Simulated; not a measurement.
# MoS2/WS2: band offsets and transmission through a thin layer, part 2 of 5

Aim: the band alignment of MoS2/WS2 and what a thin layer of the second crystal passes. The lead is MoS2 3R layers and the layer set into it WS2 3R layers, on a common net of side 3.17 Å (+0.0 % and +0.0 % against typed lattice constants near PBE's). Layer spacings come from each crystal relaxed along the normal on that net, and the joins take the mean spacing. The first steps treat the bulk crystals alone.

PBE+D3(BJ) DFT, plane waves, PAW files (the session's first sound run).

So far. Step 3 (Band edges, crystal MoS2 3R layers): The searched edges give 0.750 eV, under the 0.775 eV of the mesh, which misses an edge.

## 4. Relaxing along the normal, crystal WS2 3R layers

This step: PBE+D3(BJ) DFT, plane waves, PAW files.

System of this step: WS2. Symmetry: R3m, No. 160, trigonal system. The conventional cell has a = 3.170 Å, b = 3.170 Å, c = 18.500 Å, α = 90.00°, β = 90.00°, γ = 120.00°. Nearest to S lie 3 W at 2.41 Å. Nearest to W lie 6 S at 2.41 Å. S has 3 W at 2.41 Å nearest. Farther neighbours and most contacts between anions are not listed.

The crystal is held to the common net and relaxed along the normal.

input.yaml

```yaml
crystal:
  lattice:
    - [3.17, 0.0, 0.0]
    - [-1.585, 2.74530053, 0.0]
    - [0.0, 0.0, 18.5]
  atoms:
    - { symbol: S, position: [0.3333333333, 0.6666666667, 0.0] }
    - { symbol: W, position: [0.0, 0.0, 0.0848648649] }
    - { symbol: S, position: [0.3333333333, 0.6666666667, 0.1697297297] }
    - { symbol: S, position: [0.0, 0.0, 0.3333333333] }
    - { symbol: W, position: [0.6666666667, 0.3333333333, 0.4181981982] }
    - { symbol: S, position: [0.0, 0.0, 0.5030630631] }
    - { symbol: S, position: [0.6666666667, 0.3333333333, 0.6666666667] }
    - { symbol: W, position: [0.3333333333, 0.6666666667, 0.7515315315] }
    - { symbol: S, position: [0.6666666667, 0.3333333333, 0.8363963964] }
kpoints:
  mp_grid: { grid: [8, 8, 2] }
scf:
  occupations: { method: fixed }
  max_iter: 120
hamiltonian:
  xc: pbe
  dispersion: d3bj
output: {}
relax:
  f_tol: 0.01
  max_steps: 40
  cell: { fix: [a, b, angles] }
```

Run with:

```sh
> dft run input.yaml --threads 8 --pin off --max-ram 20480MiB --backend cpu --events-out ev --progress --plain --runs-dir out
```

Numbers of over 12 decimals in the logs are rounded to 6 here.

The log of the run:

```text
[...]
Crystal: 9 atoms, lattice volume = 160.998 Å³
Basis set: ecut = 420 eV, 3157 PW (Γ), exchange–correlation on 48×48×250 points (8 copies of the dense FFT grid, shifted against one another)
Bands: 48, of which v1, the nominal top of the filled ones, is band 39 counted from 1 (38 counted from 0)
Symmetry: 18 space group operations
[...]
k-points: 20 of 128 (time reversal used)
[...]
SCF iter   1: F=—  HF=-36577.943566 eV  |F-HF|=—  |Δ(HF+E_count)|=         —  Δρ=5.12e-3  dr2=2.04e-2  ethr=1.77e-3  ⟨swp⟩=5.0  Hψ=3527  notcnv=0  defer=102
[...]
SCF iter   6: F=-36577.958153 eV  HF=-36577.958153 eV  |F-HF|=3.16e-8  |Δ(HF+E_count)|=   4.40e-7  Δρ=5.78e-6  dr2=8.15e-8  ethr=1.28e-10  ⟨swp⟩=5.0  Hψ=3662  notcnv=0
SCF 1 converged in 6 iterations: F = -36577.958153 eV  dr2 = 8.15e-8
[...]
relax step   1: F+E_penalty+E_count = -36577.95815296 eV  Δ(F+E_penalty+E_count) = +0.000e0 eV  max|allowed force component| = 2.746e-2 eV/Å  Δτ_max = 0.0000 Å  P = -1.205 GPa  Ω = 160.998 Å³  fix = [a, b, alpha, beta, gamma]  reactions: a -1.355, b -1.355 GPa  (6 SCF iters, dr2 threshold 1.00e-7 eV, accepted)
Crystal: 9 atoms, lattice volume = 155.289 Å³
Basis set: ecut = 420 eV, 3035 PW (Γ), exchange–correlation on 48×48×250 points (8 copies of the dense FFT grid, shifted against one another)
[...]
SCF iter   6: F=-36577.965947 eV  HF=-36577.965946 eV  |F-HF|=3.58e-7  |Δ(HF+E_count)|=   7.25e-6  Δρ=9.66e-6  dr2=1.84e-7  ethr=1.15e-9  ⟨swp⟩=4.0  Hψ=3812  notcnv=0
SCF 2 converged in 6 iterations: F = -36577.965947 eV  dr2 = 1.84e-7
relax step   2: F+E_penalty+E_count = -36577.96594673 eV  Δ(F+E_penalty+E_count) = -7.794e-3 eV  max|allowed force component| = 7.344e-2 eV/Å  Δτ_max = 0.0570 Å  P = -0.706 GPa  Ω = 155.289 Å³  energy of the carried Pulay correction = +1.022e-3 eV  fix = [a, b, alpha, beta, gamma]  reactions: a -1.202, b -1.202 GPa  (6 SCF iters, dr2 threshold 9.00e-7 eV, accepted)
Crystal: 9 atoms, lattice volume = 157.729 Å³
Basis set: ecut = 420 eV, 3061 PW (Γ), exchange–correlation on 48×48×250 points (8 copies of the dense FFT grid, shifted against one another)
[...]
SCF iter   6: F=-36577.971353 eV  HF=-36577.971353 eV  |F-HF|=2.90e-8  |Δ(HF+E_count)|=   2.02e-6  Δρ=6.19e-6  dr2=8.32e-8  ethr=4.32e-10  ⟨swp⟩=5.5  Hψ=3577  notcnv=0
SCF 3 converged in 6 iterations: F = -36577.971353 eV  dr2 = 8.32e-8
relax step   3: F+E_penalty+E_count = -36577.97135333 eV  Δ(F+E_penalty+E_count) = -5.407e-3 eV  max|allowed force component| = 5.361e-2 eV/Å  Δτ_max = 0.0283 Å  P = -0.622 GPa  Ω = 157.729 Å³  energy of the carried Pulay correction = +5.807e-4 eV  fix = [a, b, alpha, beta, gamma]  reactions: a -1.067, b -1.067 GPa  (6 SCF iters, dr2 threshold 3.37e-7 eV, accepted)
[...]
relax step   4: F+E_penalty+E_count = -36577.97181471 eV  Δ(F+E_penalty+E_count) = -4.614e-4 eV  max|allowed force component| = 3.594e-3 eV/Å  Δτ_max = 0.0050 Å  P = -0.785 GPa  Ω = 157.430 Å³  energy of the carried Pulay correction = +6.344e-4 eV  fix = [a, b, alpha, beta, gamma]  reactions: a -1.181, b -1.181 GPa  (5 SCF iters, dr2 threshold 1.80e-7 eV, accepted)
[...]
SCF iter   6: F=-36577.971232 eV  HF=-36577.971232 eV  |F-HF|=7.28e-12  |Δ(HF+E_count)|=  1.31e-10  Δρ=6.03e-8  dr2=7.90e-12  ethr=1.00e-12  ⟨swp⟩=5.0  Hψ=3199  notcnv=0
SCF 5 converged in 6 iterations: F = -36577.971232 eV  dr2 = 7.90e-12
relax step   5: F+E_penalty+E_count = -36577.97123179 eV  Δ(F+E_penalty+E_count) = +5.829e-4 eV  max|allowed force component| = 3.616e-3 eV/Å  Δτ_max = 0.0000 Å  P = -0.786 GPa  Ω = 157.430 Å³  fix = [a, b, alpha, beta, gamma]  reactions: a -1.181, b -1.181 GPa  stress off target by 3.96e-3 GPa on what of the cell is left free  SCF on the basis re-selected at this cell (its energy is not comparable with the rows above)  (6 SCF iters)
[...]
SCF converged after 6 iterations
Free energy (F): -36577.971232 eV
[...]
Internal energy: -36577.971232 eV  (E = F + TS)
E sigma→0 (E₀):  -36577.971232 eV
Fermi energy:    12.105882 eV
[...]
--- Forces (eV/Å), atoms counted from 1 ---
  atom   1  S      0.00000000     0.00000000    -0.00336139
  atom   2  W      0.00000000    -0.00000000     0.00361552
  atom   3  S      0.00000000     0.00000000    -0.00025473
  atom   4  S      0.00000000     0.00000000    -0.00336139
  atom   5  W     -0.00000000    -0.00000000     0.00361552
  atom   6  S      0.00000000     0.00000000    -0.00025473
  atom   7  S      0.00000000    -0.00000000    -0.00336139
  atom   8  W     -0.00000000    -0.00000000     0.00361552
  atom   9  S      0.00000000     0.00000000    -0.00025473
  max |Σ_I F_I| component: 1.78e-6 eV/Å
--- Stress (GPa, compression-positive) ---
       -1.181034      -0.000000       0.000000
        0.000000      -1.181034       0.000000
       -0.000000       0.000000       0.003962
  P = ⅓ Tr σ = -0.7860 GPa (-7.860 kbar)
--- Relaxed structure (4 steps of the walk, 4 accepted, 1 SCFs on fresh bases) ---
[...]
cell:  # Å, volume = 157.4296 Å³
    - [3.170000, 0, 0]
    - [-1.585000, 2.745301, 0]
    - [0, 0, 18.089944]
  atoms:
    - { symbol: S, position: [0.333333, 0.666667, -0.00180375] }
    - { symbol: W, position: [0, 0, 0.084838] }
    - { symbol: S, position: [0.333333, 0.666667, 0.171560] }
    - { symbol: S, position: [0, 0, 0.331530] }
    - { symbol: W, position: [0.666667, 0.333333, 0.418171] }
    - { symbol: S, position: [0, 0, 0.504894] }
    - { symbol: S, position: [0.666667, 0.333333, 0.664863] }
    - { symbol: W, position: [0.333333, 0.666667, 0.751505] }
    - { symbol: S, position: [0.666667, 0.333333, 0.838227] }
```

The job ended after 8.2 s (8 threads of Intel Xeon at 2.70GHz, shared host; peak memory 0.69 GiB).

The steps of the relaxation:

```csv
step,energy less that of the first step (eV),largest force component (eV/Å),pressure (GPa),volume (Å³)
1,0.0000,0.0275,-1.20,161.00
2,-0.0078,0.0734,-0.71,155.29
3,-0.0132,0.0536,-0.62,157.73
4,-0.0137,0.0036,-0.79,157.43
5*,-0.0131,0.0036,-0.79,157.43
```

Relaxation steps marked * repeat the geometry before them on a plane-wave basis chosen anew for their cell, so energy and pressure can jump there.

The run keeps the 18 symmetry operations that it works with, so distortions that break them were not tested.

```csv
"conventional cell, symmetrised",before,after,change
a (Å),3.170,3.170,+0.0 %
b (Å),3.170,3.170,+0.0 %
c (Å),18.500,18.090,-2.2 %
volume (Å³/atom),17.89,17.49,-2.2 %
```

The atoms that moved most (Å, as changes of fractional coordinates times the final cell):

```csv
atom,dx,dy,dz,length
S3,0.000,0.000,0.033,0.033
S6,0.000,0.000,0.033,0.033
S9,0.000,0.000,0.033,0.033
S7,0.000,0.000,-0.033,0.033
S4,0.000,0.000,-0.033,0.033
S1,0.000,0.000,-0.033,0.033
```

This step gave:

```
free energy  : -36577.9712 eV
Fermi energy : 12.11 eV
pressure     : -0.7860 GPa
```

The relaxation ends with a largest force component of 0.0036 eV/Å.

## 5. The bulk crystal and its band edges, crystal WS2 3R layers

This step: PBE DFT, plane waves, PAW files.

The band edges of the next crystal.

input.yaml

```yaml
crystal:
  lattice:
    - [3.17, 0.0, 0.0]
    - [-1.585, 2.74530053, 0.0]
    - [0.0, 0.0, 18.0899439406]
  atoms:
    - { symbol: S, position: [0.3333333333, 0.6666666667, -0.0018037462] }
    - { symbol: W, position: [0.0, 0.0, 0.0848378631] }
    - { symbol: S, position: [0.3333333333, 0.6666666667, 0.1715604777] }
    - { symbol: S, position: [0.0, 0.0, 0.3315295871] }
    - { symbol: W, position: [0.6666666667, 0.3333333333, 0.4181711964] }
    - { symbol: S, position: [0.0, 0.0, 0.5048938111] }
    - { symbol: S, position: [0.6666666667, 0.3333333333, 0.6648629204] }
    - { symbol: W, position: [0.3333333333, 0.6666666667, 0.7515045298] }
    - { symbol: S, position: [0.6666666667, 0.3333333333, 0.8382271444] }
kpoints:
  mp_grid: { grid: [12, 12, 2] }
  band_path: { path: [VBM, CBM], npoints: 24 }
scf:
  occupations: { method: fixed }
  max_iter: 120
hamiltonian:
  xc: pbe
output:
  eigenvalues: true
checkpoint:
  write: WS2.run
  compress: false
  write_wavefunctions: false
```

The log of the run:

```text
[...]
Crystal: 9 atoms, lattice volume = 157.430 Å³
Basis set: ecut = 420 eV, 3049 PW (Γ)
Bands: 48, of which v1, the nominal top of the filled ones, is band 39 counted from 1 (38 counted from 0)
Symmetry: 18 space group operations
[...]
k-points: 38 of 288 (time reversal used)
[...]
SCF iter   1: F=—  HF=-36574.050516 eV  |F-HF|=—  |Δ(HF+E_count)|=         —  Δρ=5.09e-3  dr2=1.55e-2  ethr=1.77e-3  ⟨swp⟩=5.0  Hψ=6713  notcnv=0  defer=198
[...]
SCF iter   7: F=-36574.065912 eV  HF=-36574.065912 eV  |F-HF|=4.77e-9  |Δ(HF+E_count)|=   1.13e-7  Δρ=1.52e-6  dr2=5.77e-9  ethr=1.28e-10  ⟨swp⟩=8.9  Hψ=5869  notcnv=0
SCF 1 converged in 7 iterations: F = -36574.065912 eV  dr2 = 5.77e-9
[...]
SCF converged after 7 iterations
Free energy (F): -36574.065912 eV
[...]
Internal energy: -36574.065912 eV  (E = F + TS)
E sigma→0 (E₀):  -36574.065912 eV
Fermi energy:    12.105936 eV
[...]
--- Band table (eV; the first three rows and the last of 38) ---
  k-point 0: bands = [... 35 lower, 10.6931, 10.7859, 11.9715, 11.9715, 14.1600, 14.1600, 14.2240, 14.2240, ... 5 higher]
  k-point 1: bands = [... 35 lower, 9.7387, 11.5302, 11.5302, 12.1059, 14.1801, 14.1801, 14.1801, 14.1801, ... 5 higher]
  k-point 2: bands = [... 35 lower, 10.7668, 10.8165, 11.7547, 11.7630, 14.0827, 14.1527, 14.1614, 14.1637, ... 5 higher]
  k-point 37: bands = [... 35 lower, 8.9532, 11.3403, 11.3403, 11.3403, 13.1980, 13.1980, 13.1980, 14.5086, ... 5 higher]
```

It took 14 s on 8 threads; peak memory 0.75 GiB.

This step gave:

- free energy: -36574.0659 eV
- gap on the k-mesh: 0.9105 eV
- gap on path: 0.8970 eV, by band count; negative where bands overlap
- edge places on path: 0, 0.7280 1/A along the path

The electronic bands at the labelled points (eV, zero at the Fermi level (highest filled level under fixed occupations); v1 is the highest filled band, c1 the lowest empty one):

```csv
point,v4,v3,v2,v1,c1,c2,c3,c4
VBM,-2.37,-0.58,-0.57,0.00,2.07,2.07,2.07,2.07
halfway,-1.63,-1.13,-0.87,-0.79,1.52,1.72,1.80,1.94
CBM,-1.97,-1.69,-1.69,-1.62,0.90,1.48,1.48,2.05
```

The searched edges give 0.897 eV, against 0.911 eV on the mesh.

## 6. T(E) of the stack, stack MoS2 12 / WS2 3, barrier thickness 6.02 Å

This step: PBE DFT, plane waves, PAW files; ballistic transmission by layer matching, the first crystal as both leads.

System of this step: MoS2 (12) / WS2 (3). The cell holds 15 atoms: 10 S, 4 Mo and 1 W. Its edges and angles: a = 3.170 Å, b = 3.170 Å, c = 30.006 Å, α = 93.0°, β = 87.0°, γ = 120.0°. Regions: 0: MoS2, 12 atoms (8 S and 4 Mo); 1: WS2, 3 atoms (2 S and 1 W). The structure's axis is c.

The layer is set into the first crystal, whose middle serves as both leads. T(E) is solved over a window about the lead's gap, at the wavevectors (0, 0) and (0.1823, 0.1849).

input.yaml

```yaml
crystal:
  lattice:
    - [3.17, 0.0, 0.0]
    - [-1.585, 2.74530053, 0.0]
    - [1.585, -0.9151001767, 29.9502597117]
  atoms:
    - { symbol: S, position: [0.3333333333, 0.6666666667, 0.0] }
    - { symbol: Mo, position: [-0.0173283393, 0.0173283393, 0.0519850178] }
    - { symbol: S, position: [0.2986575114, 0.7013424886, 0.1040274658] }
    - { symbol: S, position: [-0.0665555675, 0.0665555675, 0.1996667026] }
    - { symbol: Mo, position: [0.5827827599, 0.4172172401, 0.2516517204] }
    - { symbol: S, position: [-0.1012313895, 0.1012313895, 0.3036941684] }
    - { symbol: S, position: [0.5335555316, 0.4664444684, 0.3993334053] }
    - { symbol: Mo, position: [0.182893859, 0.817106141, 0.451318423] }
    - { symbol: S, position: [0.4988797096, 0.5011202904, 0.5033608711] }
    - { symbol: S, position: [0.1336666307, 0.8663333693, 0.5990001079] }
    - { symbol: Mo, position: [-0.2169950419, 0.2169950419, 0.6509851256] }
    - { symbol: S, position: [0.0989908088, 0.9010091912, 0.7030275737] }
    - { symbol: S, position: [-0.2663859429, 0.2663859429, 0.7991578286] }
    - { symbol: W, position: [0.3828368922, 0.6171631078, 0.8514893233] }
    - { symbol: S, position: [-0.301289915, 0.301289915, 0.9038697451] }
kpoints:
  mp_grid: { grid: [12, 12, 1] }
scf:
  occupations: { method: fermi_dirac, width: 0.02585 }
  max_iter: 120
hamiltonian:
  xc: pbe
output:
  eigenvalues: true
  transmission:
    leads: [[4, 7]]
    kpoints: [[0.0, 0.0], [0.1823, 0.1849]]
    e_range: [-1.87, 2.33]
    de: 0.05
  write_potential: true
  write_density: true
  volumetric_format: npy
```

The log of the run:

```text
Warning: crystal.symmetry: narrowed to the stabiliser of the k-point mesh — unitary ops 6 → 2; excluded 4 operations that carry a point of the 12×12×1 mesh (shift [0, 0, 0]) off the mesh (the run samples exactly the mesh kpoints.mp_grid names, as under crystal.symmetry.detect: false, and its converged state has the mesh's symmetry, not the crystal's; ε∞, the Born charges and the force constants of a linear response (`dielectric:` by the response, `phonons.method: dfpt`) are averaged over those of the crystal's operations that the state keeps within a tolerance, where `mesh_tensors`, `unaveraged_element` or `gamma_mean_max_change_ev_ang2` stands beside them; [rest of the remark cut]
[...]
Crystal: 15 atoms, lattice volume = 260.645 Å³
Basis set: ecut = 420 eV, 5081 PW (Γ)
Bands: 80, of which v1, the nominal top of the filled ones, is band 65 counted from 1 (64 counted from 0)
Symmetry: 2 space group operations
k-points: 43 of 144 (time reversal used)
[...]
SCF iter   1: F=—  HF=-39242.281218 eV  |F-HF|=—  |Δ(HF+E_count)|=         —  Δρ=5.53e-3  dr2=5.53e-2  ethr=1.77e-3  ⟨swp⟩=6.1  Hψ=14184  notcnv=0
[...]
SCF iter   7: F=-39242.305271 eV  HF=-39242.305271 eV  |F-HF|=7.37e-9  |Δ(HF+E_count)|=   1.89e-7  Δρ=2.49e-6  dr2=2.17e-8  ethr=7.69e-11  ⟨swp⟩=8.3  Hψ=11425  notcnv=0
SCF 1 converged in 7 iterations: F = -39242.305271 eV  dr2 = 2.17e-8
[...]
transmission: 10 of 88 steps passed
transmission: 18 of 88 steps passed
[...]
transmission: 88 of 88 steps passed
SCF converged after 7 iterations
Free energy (F): -39242.305271 eV
[...]
Internal energy: -39242.305271 eV  (E = F + TS)
E sigma→0 (E₀):  -39242.305271 eV
Fermi energy:    12.026152 eV
[...]
--- Band table (eV; the first three rows and the last of 43) ---
  k-point 0: bands = [... 61 lower, 11.2265, 11.2850, 11.5971, 11.6519, 13.5051, 13.5051, 13.5334, 13.5334, ... 11 higher]
  k-point 1: bands = [... 61 lower, 11.1007, 11.1617, 11.3675, 11.4189, 13.4390, 13.4567, 13.4789, 13.4902, ... 11 higher]
  k-point 2: bands = [... 61 lower, 10.6489, 10.7343, 10.7630, 10.8154, 12.9909, 13.1147, 13.2035, 13.3091, ... 11 higher]
  k-point 42: bands = [... 61 lower, 10.0713, 10.1458, 10.1801, 10.2199, 13.0556, 13.0694, 13.0899, 13.1079, ... 11 higher]
--- Transmission ---
  basis      : 85 plane waves across, 44 finite elements along
  points     : 2, as listed
  energies   : 85 from -1.870000 to 2.330000 eV about the Fermi level, 0.050000 eV apart; the leads are filled to 0.000000 eV, and channels, transmission and decay are at -0.020000 eV
  crystal 0  : S2Mo1, at the sites [4, 7], period 5.9801 Å, over 23.92 Å; its Hamiltonian steps by up to 2.5 meV
    offset         : up to 0.0000 Å between an atom of the period and one for which it stands
    channels       : 0.000000e0 a spin
    conductance    : none, the energies end too early or step too widely for 300 K: set another output.transmission.e_range or a lower de, or, where they end at an eighth of basis.ecutwfc, a higher one
    slowest decay  : 0.2028 /Å at (0.1823, 0.1849)
  junction   : crystal 0 to crystal 0, 10.53 to 34.50 Å
    transmission   : 0.000000e0 a spin
[...]
```

Run time: 13 s. Hardware: 8 threads; peak memory 1.6 GiB; 91 s of CPU time.

This step gave:

```yaml
free_energy: -39242.3053 eV
fermi_energy: 12.03 eV
potential_step_in_the_lower_lead: 2.5 meV
slowest_decay_in_the_lead_at_its_filling_level: 0.2028 Å⁻¹
```

One spin. Table of transmission, mean over the listed wavevectors by energy, zero at the Fermi level:

```csv
energy (eV),"transmission, mean over the listed wavevectors"
-1.87,0.488
-1.77,0.483
-1.62,0
-1.52,0
-1.42,0.431
-1.32,0.463
-1.17,0.466
-1.07,0.465
-0.97,0.462
-0.87,0.458
-0.72,0.446
-0.62,0.432
-0.52,0.402
-0.37,0
-0.27,0
-0.17,0
-0.07,0
-0.02,0
0.08,0
0.18,0
0.28,0
0.38,0.0858
0.53,0.335
0.63,0.378
0.73,0.398
0.78,0.402
0.83,0.401
0.98,0.246
1.08,0
1.18,0
1.33,0.300
1.43,0
1.53,0.00404
1.63,0
1.78,0.0315
1.88,0.167
1.98,0
2.08,0
2.23,0
2.33,0
```

Lower lead, k parallel (0, 0); values up to 1.5 1/Å, a degenerate pair printed once or twice; energies at which all values exceed this have no row. Im kz of the slowest decaying states against energy, zero at the Fermi level:

```csv
energy (eV),decay 1 (Å⁻¹),decay 2 (Å⁻¹),decay 3 (Å⁻¹),decay 4 (Å⁻¹)
-1.820,0.704,0.970,1.11,-
-1.620,0.0251,0.723,0.957,1.09
-1.420,0.735,0.943,1.06,-
-1.220,0.742,0.927,1.03,-
-1.020,0.744,0.910,1.00,1.49
-0.820,0.743,0.892,0.892,0.972
-0.620,0.738,0.872,0.936,1.45
-0.420,0.731,0.850,0.897,1.44
-0.220,0.223,0.720,0.720,0.826
-0.020,0.348,0.707,0.792,0.799
0.180,0.478,0.691,0.704,0.768
0.380,0.605,0.672,0.733,1.37
0.580,0.616,0.649,0.692,1.35
0.780,0.621,0.623,0.642,1.33
0.980,0.576,0.589,0.589,0.629
1.180,0.482,0.55,0.632,1.29
1.380,0.301,0.301,0.505,0.635
1.580,0.475,0.635,1.25,-
1.780,0.512,0.635,1.23,-
1.980,0.221,0.564,0.633,1.21
2.180,0.375,0.602,0.631,1.19
```

Lower lead, k parallel (0.1823, 0.1849); values up to 1.5 1/Å, a degenerate pair printed once or twice; energies at which all values exceed this have no row. The Im kz of the slowest decaying states by energy, zero at the Fermi level:

```csv
energy (eV),decay 1 (Å⁻¹),decay 2 (Å⁻¹),decay 3 (Å⁻¹),decay 4 (Å⁻¹)
-1.820,0.207,0.408,0.494,0.997
-1.620,0.243,0.482,0.500,1.03
-1.420,0.263,0.512,0.522,1.04
-1.220,0.274,0.524,0.550,1.04
-1.020,0.279,0.535,0.572,1.04
-0.820,0.278,0.546,0.593,1.04
-0.620,0.271,0.555,0.613,1.04
-0.420,0.257,0.566,0.636,1.04
-0.220,0.236,0.578,0.667,1.05
-0.020,0.203,0.596,0.722,0.988
0.180,0.149,0.648,0.825,0.847
0.380,0.634,0.636,0.873,0.881
0.580,0.551,0.551,0.885,0.893
0.780,0.474,0.475,0.882,0.891
0.980,0.372,0.378,0.873,0.882
1.180,0.132,0.134,0.418,0.861
1.380,0.157,0.444,0.846,0.856
1.580,0.0784,0.216,0.451,0.830
1.780,0.173,0.454,0.813,0.823
1.980,0.167,0.171,0.455,0.795
2.180,0.262,0.264,0.457,0.776
```

At the listed wavevectors the lead's channels close after -0.42 eV and open again at +0.38 eV (grid energies). At +0.58 eV, 0.2 eV over the upper of these grid energies, the mean transmission is 0.36, and at -0.62 eV it is 0.43. In the worse lead the potential repeats within 2.5 meV, which the program lets pass.

(Continued in part 3 of 5.)

[Logs are printed without paths, hosts, clocks, repeated set-up lines and the standing remarks that a program may print on its own settings, such as how far it seeks lower states.]

[Hosts, paths, dates, database ids (printed as entryN), source tags and the programs' standing remarks are cut or masked in the printed files.]
